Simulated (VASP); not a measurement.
# SnO2 (Cassiterite): zone-centre modes, functional by functional, part 3 of 4

How much do the zone-centre frequencies of SnO2 (Cassiterite) depend on the functional? The starting structure is a measured crystal structure from the Crystallography Open Database.

VASP 6.6.1.

Results so far: LDA B2g 754.5 cm⁻¹; LDA at the measured cell B2g 753.3 cm⁻¹.

**4. Modes with PBEsol**

Level of this step: PBEsol; plane waves and PAW (Sn_d, O) (VASP).

PBEsol restores the gradient expansion of exchange and is tuned for the cells of solids. The cell comes from a relaxation at this level, not shown (73.27 Å³).

File INCAR:

```
SYSTEM = SnO2
PREC = Accurate
ENCUT = 520
EDIFF = 1E-08
NELM = 100
ISMEAR = 0
SIGMA = 0.03
LREAL = .FALSE.
ALGO = Normal
GGA = PS
NBANDS = 32
LORBIT = 11
LWAVE = .FALSE.
LCHARG = .FALSE.
KPAR = 8
IBRION = 6
NFREE = 2
POTIM = 0.015
NSW = 1
ISIF = 2
```

File POSCAR:

```
SnO2
1.0
    4.7724785516      0.0000000000      0.0000000000
    0.0000000000      4.7724785516      0.0000000000
    0.0000000000      0.0000000000      3.2168038915
Sn O
2 4
Direct
    0.5000000000      0.5000000000      0.5000000000
    0.0000000000      0.0000000000      0.0000000000
    0.8062635687      0.1937364313      0.5000000000
    0.6937364313      0.6937364313      0.0000000000
    0.1937364313      0.8062635687      0.5000000000
    0.3062635687      0.3062635687      0.0000000000
```

File KPOINTS:

```
Automatic mesh
0
Gamma
6 6 6
0 0 0
```

Potentials, in the order of the species: Sn_d and O (PBE family, release 64).

On the command line:

```bash
$ mpirun -np 8 vasp_std
```

Output:

```text
[banner, memory and clock lines left out]
running    8 mpi-ranks, on    1 nodes
[...]
[... a notice as in an earlier step ...]

|                                                                             |
|               ----> ADVICE to this user running VASP <----                  |
|                                                                             |
|     You enforced a specific xc type in the INCAR file but a different       |
|     [... a line on the potential file left out ...]
|     I HOPE YOU KNOW WHAT YOU ARE DOING!                                     |
|                                                                             |

 LDA part: xc-table for (Slater+PW92), standard interpolation
 POSCAR, INCAR and KPOINTS ok, starting setup
[...]
entering main loop
       N       E                     dE             d eps       ncg     rms          rms(c)
DAV:   1     0.637254926074E+03    0.63725E+03   -0.26278E+04  2808   0.251E+03
DAV:   2     0.545807640251E+02   -0.58267E+03   -0.55832E+03  2856   0.676E+02
DAV:   3    -0.403564389525E+02   -0.94937E+02   -0.93302E+02  3016   0.221E+02
DAV:   4    -0.449856870017E+02   -0.46292E+01   -0.46142E+01  3024   0.547E+01
[...]
DAV:  14    -0.396652173841E+02   -0.22918E-06   -0.93610E-07  3880   0.926E-03    0.106E-03
DAV:  15    -0.396652174434E+02   -0.59374E-07   -0.30584E-08  2672   0.122E-03    0.271E-04
DAV:  16    -0.396652174400E+02    0.34715E-08   -0.29469E-09  2016   0.448E-04
   1 F= -.39665217E+02 E0= -.39665217E+02  d E =-.549490E-21
[... from here on, the cycles between the ionic steps are left out ...]
   2 F= -.39662639E+02 E0= -.39662639E+02  d E =-.226683E-20
   3 F= -.39662639E+02 E0= -.39662639E+02  d E =-.226849E-20
   4 F= -.39663087E+02 E0= -.39663087E+02  d E =-.444661E-21
   5 F= -.39663087E+02 E0= -.39663087E+02  d E =-.445228E-21
   6 F= -.39663796E+02 E0= -.39663796E+02  d E =-.196830E-24
   7 F= -.39663759E+02 E0= -.39663759E+02  d E =-.302611E-17
   8 F= -.39663815E+02 E0= -.39663815E+02  d E =-.123130E-20
   9 F= -.39663815E+02 E0= -.39663815E+02  d E =-.123419E-20
 Finite differences progress:
  Degree of freedom:   4/  4
  Displacement:        2/  2
  Total:               8/  8
```

Run time: 98 s. Hardware: 8 MPI ranks of Intel Xeon Platinum 8259CL at 2.50GHz (Skylake/Cascade Lake), shared host; peak memory 3.1 GiB.

OUTCAR, selected parts (step 4):

```text
  Total        0.0050289      0.0050289     -0.0029544     -0.0023462      0.0753390     -0.0753390
  in kB        0.1099685      0.1099685     -0.0646045     -0.0513062      1.6474715     -1.6474719
  external PRESSURE =       0.0517775 kB  Pullay stress =       0.0000000 kB

 POSITION                                       TOTAL-FORCE (eV/Angst)
 -----------------------------------------------------------------------------------
      2.38624      2.38624      1.60840         0.000409     -0.000409     -0.005047
      0.00000      0.00000      0.00000         0.003517     -0.003517     -0.135257
      3.84788      0.92460      1.59340        -0.002827      0.002827      0.187032
      3.31084      3.31084      0.00000        -0.001057     -0.001015     -0.025838
      0.92460      3.84788      1.60840        -0.001056      0.001056      0.004949
      1.46164      1.46164      0.00000         0.001015      0.001057     -0.025838
 -----------------------------------------------------------------------------------
    total drift:                                0.000015     -0.000010     -0.000186

  FREE ENERGIE OF THE ION-ELECTRON SYSTEM (eV)
  ---------------------------------------------------
  free  energy   TOTEN  =       -39.6638150586 eV

  energy  without entropy=      -39.6638150586  energy(sigma->0) =      -39.66381506

[... 1 part as in an earlier step ...]

[... 2 further parts left out ...]
[key lines of the parts left out:]
E-fermi :   5.9379
```

With PBEsol the modes are at the top B2g 732.9, A1g 608.8 cm⁻¹, at the bottom B1u (1) 143.9, B1g 101.5 cm⁻¹, with 7 more of the listed ones between; the largest shift is -21.6 cm⁻¹, in B2g, from LDA.

**5. Modes with PBE**

PBE, the usual starting point, adds the gradient of the density. The cell comes from a relaxation at this level, not shown (75.68 Å³).

Edit INCAR of step 4 so:

```diff
@@ -9,3 +9,3 @@
 ALGO = Normal
-GGA = PS
+GGA = PE
 NBANDS = 32
```

File POSCAR:

```
SnO2
1.0
    4.8307297628      0.0000000000      0.0000000000
    0.0000000000      4.8307297628      0.0000000000
    0.0000000000      0.0000000000      3.2430680488
Sn O
2 4
Direct
    0.5000000000      0.5000000000      0.5000000000
    0.0000000000      0.0000000000      0.0000000000
    0.8065498143      0.1934501857      0.5000000000
    0.6934501857      0.6934501857      0.0000000000
    0.1934501857      0.8065498143      0.5000000000
    0.3065498143      0.3065498143      0.0000000000
```

KPOINTS is that of step 4.

On the command line:

```bash
$ mpirun -np 8 vasp_std
```

Output:

```text
[banner, memory and clock lines left out]
running    8 mpi-ranks, on    1 nodes
[...]
[... a notice as in an earlier step ...]

 LDA part: xc-table for (Slater+PW92), standard interpolation
 POSCAR, INCAR and KPOINTS ok, starting setup
[...]
entering main loop
       N       E                     dE             d eps       ncg     rms          rms(c)
DAV:   1     0.631647951884E+03    0.63165E+03   -0.26383E+04  2880   0.251E+03
DAV:   2     0.517145568101E+02   -0.57993E+03   -0.55752E+03  2920   0.668E+02
DAV:   3    -0.389564285651E+02   -0.90671E+02   -0.89686E+02  2976   0.218E+02
DAV:   4    -0.433083873898E+02   -0.43520E+01   -0.43363E+01  3112   0.535E+01
[...]
DAV:  14    -0.373043651469E+02   -0.38606E-06   -0.11695E-06  3712   0.897E-03    0.117E-03
DAV:  15    -0.373043652504E+02   -0.10350E-06   -0.31867E-08  2720   0.131E-03    0.340E-04
DAV:  16    -0.373043652494E+02    0.98953E-09   -0.37354E-09  2040   0.495E-04
   1 F= -.37304365E+02 E0= -.37304365E+02  d E =-.113449E-16
[... from here on, the cycles between the ionic steps are left out ...]
   2 F= -.37301980E+02 E0= -.37301980E+02  d E =-.101933E-15
   3 F= -.37301980E+02 E0= -.37301980E+02  d E =-.211481E-15
   4 F= -.37302410E+02 E0= -.37302410E+02  d E =-.473354E-16
   5 F= -.37302410E+02 E0= -.37302410E+02  d E =-.521576E-16
   6 F= -.37303050E+02 E0= -.37303050E+02  d E =-.345319E-12
   7 F= -.37303005E+02 E0= -.37303005E+02  d E =-.343676E-17
   8 F= -.37303056E+02 E0= -.37303056E+02  d E =-.186919E-15
   9 F= -.37303056E+02 E0= -.37303056E+02  d E =-.120449E-15
 Finite differences progress:
  Degree of freedom:   4/  4
  Displacement:        2/  2
  Total:               8/  8
```

Wall time 98 s (8 MPI ranks); peak memory 3.2 GiB.

OUTCAR, selected parts (step 5):

```text
  Total        0.0109705      0.0109705     -0.0028183     -0.0022192      0.0643032     -0.0643032
  in kB        0.2322507      0.2322507     -0.0596648     -0.0469824      1.3613254     -1.3613254
  external PRESSURE =       0.1349455 kB  Pullay stress =       0.0000000 kB

 POSITION                                       TOTAL-FORCE (eV/Angst)
 -----------------------------------------------------------------------------------
      2.41536      2.41536      1.62153         0.000320     -0.000320     -0.006101
      0.00000      0.00000      0.00000         0.003222     -0.003222     -0.123822
      3.89622      0.93451      1.60653        -0.002269      0.002269      0.174624
      3.34987      3.34987      0.00000        -0.001205     -0.001141     -0.024865
      0.93451      3.89622      1.62153        -0.001210      0.001210      0.005029
      1.48086      1.48086      0.00000         0.001141      0.001205     -0.024865
 -----------------------------------------------------------------------------------
    total drift:                                0.000090     -0.000085     -0.000081

  FREE ENERGIE OF THE ION-ELECTRON SYSTEM (eV)
  ---------------------------------------------------
  free  energy   TOTEN  =       -37.3030557681 eV

  energy  without entropy=      -37.3030557681  energy(sigma->0) =      -37.30305577

[... 1 part as in an earlier step ...]

[... 2 further parts left out ...]
[key lines of the parts left out:]
E-fermi :   5.6666
```

With PBE the modes are at the top B2g 706.2, A1g 585.3 cm⁻¹, at the bottom B1u (1) 141.3, B1g 108.0 cm⁻¹, with 7 more of the listed ones between; the largest shift is -48.3 cm⁻¹, in B2g, from LDA.

**6. Modes with PBEsol + D3(BJ)**

D3 with Becke-Johnson damping keeps a finite attraction at short range. The cell comes from a relaxation at this level, not shown (72.31 Å³).

Edit INCAR of step 5 so:

```diff
@@ -9,3 +9,4 @@
 ALGO = Normal
-GGA = PE
+GGA = PS
+IVDW = 12
 NBANDS = 32
```

File POSCAR:

```
SnO2
1.0
    4.7476056037      0.0000000000      0.0000000000
    0.0000000000      4.7476056037      0.0000000000
    0.0000000000      0.0000000000      3.2079194554
Sn O
2 4
Direct
    0.5000000000      0.5000000000      0.5000000000
    0.0000000000      0.0000000000      0.0000000000
    0.8060363113      0.1939636887      0.5000000000
    0.6939636887      0.6939636887      0.0000000000
    0.1939636887      0.8060363113      0.5000000000
    0.3060363113      0.3060363113      0.0000000000
```

KPOINTS is that of step 5.

On the command line:

```bash
$ mpirun -np 8 vasp_std
```

Output:

```text
[banner, memory and clock lines left out]
running    8 mpi-ranks, on    1 nodes
[...]
[... a notice as in an earlier step ...]

 [... a notice as in an earlier step ...]

 LDA part: xc-table for (Slater+PW92), standard interpolation
 POSCAR, INCAR and KPOINTS ok, starting setup
[...]
entering main loop
       N       E                     dE             d eps       ncg     rms          rms(c)
DAV:   1     0.625277134149E+03    0.62528E+03   -0.26270E+04  2832   0.252E+03
DAV:   2     0.497845904624E+02   -0.57549E+03   -0.55155E+03  2864   0.671E+02
DAV:   3    -0.406678699990E+02   -0.90452E+02   -0.89236E+02  3016   0.219E+02
DAV:   4    -0.450093937695E+02   -0.43415E+01   -0.43270E+01  3112   0.533E+01
[...]
DAV:  14    -0.396560550360E+02   -0.17017E-06   -0.95197E-07  3728   0.896E-03    0.118E-03
DAV:  15    -0.396560550830E+02   -0.47018E-07   -0.26374E-08  2704   0.144E-03    0.388E-04
DAV:  16    -0.396560550911E+02   -0.80918E-08   -0.56969E-09  2000   0.623E-04
   1 F= -.40802977E+02 E0= -.40802977E+02  d E =-.732074E-11
[... from here on, the cycles between the ionic steps are left out ...]
   2 F= -.40800289E+02 E0= -.40800289E+02  d E =-.361089E-29
   3 F= -.40800289E+02 E0= -.40800289E+02  d E =-.361534E-29
   4 F= -.40800756E+02 E0= -.40800756E+02  d E =-.631222E-11
   5 F= -.40800756E+02 E0= -.40800756E+02  d E =-.631585E-11
   6 F= -.40801493E+02 E0= -.40801493E+02  d E =-.348033E-13
   7 F= -.40801454E+02 E0= -.40801454E+02  d E =-.340042E-25
   8 F= -.40801521E+02 E0= -.40801521E+02  d E =-.109677E-10
   9 F= -.40801521E+02 E0= -.40801521E+02  d E =-.109844E-10
 Finite differences progress:
  Degree of freedom:   4/  4
  Displacement:        2/  2
  Total:               8/  8
```

Elapsed: 94 s, on 8 MPI ranks; peak memory 3.2 GiB; 12 min of CPU time.

OUTCAR, selected parts (step 6):

```text
 Edisp (eV)   -1.14692

 Edisp (eV)   -1.14692

  Total       0.00141     0.00141     0.01610    -0.00238     0.08216    -0.08216
  in kB       0.03125     0.03125     0.35665    -0.05274     1.82059    -1.82059
  external pressure =        0.14 kB  Pullay stress =        0.00 kB

 POSITION                                       TOTAL-FORCE (eV/Angst)
 -----------------------------------------------------------------------------------
      2.37380      2.37380      1.60396         0.000460     -0.000460     -0.004128
      0.00000      0.00000      0.00000         0.003656     -0.003656     -0.141852
      3.82674      0.92086      1.58896        -0.002942      0.002942      0.194253
      3.29467      3.29467      0.00000        -0.001143     -0.001110     -0.026604
      0.92086      3.82674      1.60396        -0.001140      0.001140      0.004935
      1.45294      1.45294      0.00000         0.001110      0.001143     -0.026604
 -----------------------------------------------------------------------------------
    total drift:                               -0.000023      0.000028     -0.000226

  FREE ENERGIE OF THE ION-ELECTRON SYSTEM (eV)
  ---------------------------------------------------
  free  energy   TOTEN  =       -40.8015209386 eV

  energy  without entropy=      -40.8015209386  energy(sigma->0) =      -40.80152094

[... 1 part as in an earlier step ...]

[... 2 further parts left out ...]
[key lines of the parts left out:]
E-fermi :   6.0246
```

With PBEsol + D3(BJ) the modes are at the top B2g 749.2, A1g 623.1 cm⁻¹, at the bottom B1u (1) 144.4, B1g 90.5 cm⁻¹, with 7 more of the listed ones between; the largest shift is -10.7 cm⁻¹, in B1g, from LDA.

**7. Modes with r2SCAN**

r2SCAN adds the kinetic-energy density, costs more than a GGA and is run with LASPH. The cell comes from a relaxation at this level, not shown (72.87 Å³).

Edit INCAR of step 6 so:

```diff
@@ -9,4 +9,4 @@
 ALGO = Normal
-GGA = PS
-IVDW = 12
+METAGGA = R2SCAN
+LASPH = .TRUE.
 NBANDS = 32
```

File POSCAR:

```
SnO2
1.0
    4.7662724230      0.0000000000      0.0000000000
    0.0000000000      4.7662724230      0.0000000000
    0.0000000000      0.0000000000      3.2078208454
Sn O
2 4
Direct
    0.5000000000      0.5000000000      0.5000000000
    0.0000000000      0.0000000000      0.0000000000
    0.8058593341      0.1941406659      0.5000000000
    0.6941406659      0.6941406659      0.0000000000
    0.1941406659      0.8058593341      0.5000000000
    0.3058593341      0.3058593341      0.0000000000
```

KPOINTS is that of step 6.

On the command line:

```bash
$ mpirun -np 8 vasp_std
```

Output:

```text
[banner, memory and clock lines left out]
running    8 mpi-ranks, on    1 nodes
[...]
[... a notice as in an earlier step ...]

 [... a notice as in an earlier step ...]

 LDA part: xc-table for (None), standard interpolation
 POSCAR, INCAR and KPOINTS ok, starting setup
[...]
entering main loop
       N       E                     dE             d eps       ncg     rms          rms(c)
DAV:   1     0.599144510378E+03    0.59914E+03   -0.26623E+04  2800   0.258E+03
DAV:   2    -0.654416941857E+01   -0.60569E+03   -0.58019E+03  2904   0.675E+02
DAV:   3    -0.987967137995E+02   -0.92253E+02   -0.91407E+02  2936   0.225E+02
DAV:   4    -0.103258330516E+03   -0.44616E+01   -0.44419E+01  3096   0.540E+01
[...]
DAV:  17    -0.846311626787E+02   -0.19328E-06   -0.10750E-07  3264   0.287E-03    0.599E-04
DAV:  18    -0.846311626912E+02   -0.12509E-07   -0.66745E-09  1920   0.880E-04    0.443E-04
DAV:  19    -0.846311626855E+02    0.57298E-08   -0.10682E-08  1816   0.756E-04
   1 F= -.84631163E+02 E0= -.84631163E+02  d E =-.295484E-19
[... from here on, the cycles between the ionic steps are left out ...]
   2 F= -.84628427E+02 E0= -.84628427E+02  d E =-.114859E-18
   3 F= -.84628427E+02 E0= -.84628427E+02  d E =-.114884E-18
   4 F= -.84628864E+02 E0= -.84628864E+02  d E =-.233385E-19
   5 F= -.84628864E+02 E0= -.84628864E+02  d E =-.233349E-19
   6 F= -.84629595E+02 E0= -.84629595E+02  d E =-.948604E-23
   7 F= -.84629572E+02 E0= -.84629572E+02  d E =-.278143E-19
   8 F= -.84629668E+02 E0= -.84629668E+02  d E =-.551614E-19
   9 F= -.84629668E+02 E0= -.84629668E+02  d E =-.552012E-19
 Finite differences progress:
  Degree of freedom:   4/  4
  Displacement:        2/  2
  Total:               8/  8
```

It took 5.5 min on 8 MPI ranks; peak memory 3.1 GiB.

From OUTCAR (step 7):

```text
  Total        0.0006040      0.0006040     -0.0039601     -0.0025520      0.0789270     -0.0789302
  in kB        0.0132789      0.0132789     -0.0870656     -0.0561076      1.7352752     -1.7353453
  external PRESSURE =      -0.0201693 kB  Pullay stress =       0.0000000 kB

 POSITION                                       TOTAL-FORCE (eV/Angst)
 -----------------------------------------------------------------------------------
      2.38314      2.38314      1.60391         0.000428     -0.000428     -0.006209
      0.00000      0.00000      0.00000         0.003831     -0.003831     -0.142868
      3.84095      0.92533      1.58891        -0.003643      0.003643      0.199412
      3.30846      3.30846      0.00000        -0.000579     -0.000535     -0.028149
      0.92533      3.84095      1.60391        -0.000572      0.000572      0.005962
      1.45781      1.45781      0.00000         0.000535      0.000579     -0.028149
 -----------------------------------------------------------------------------------
    total drift:                               -0.000018      0.000019     -0.000067

  FREE ENERGIE OF THE ION-ELECTRON SYSTEM (eV)
  ---------------------------------------------------
  free  energy   TOTEN  =       -84.6296677596 eV

  energy  without entropy=      -84.6296677596  energy(sigma->0) =      -84.62966776

[... 1 part as in an earlier step ...]

[... 2 further parts left out ...]
[key lines of the parts left out:]
E-fermi :   5.6794
```

With r2SCAN the modes are at the top B2g 763.8, A1g 628.0 cm⁻¹, at the bottom B1u (1) 153.4, B1g 116.6 cm⁻¹, with 7 more of the listed ones between; the largest shift is +24.6 cm⁻¹, in A2g, from LDA.

(Continued in part 4 of 4.)

[Lines on the potential files, build, host, timing and source positions are cut from VASP's logs without a mark.]

[Logs are printed without paths, hosts, clocks, repeated set-up lines and the standing remarks that a program may print on its own settings, such as how far it seeks lower states.]

[Hosts, paths, dates, database ids (printed as entryN), source tags and the programs' standing remarks are cut or masked in the printed files.]
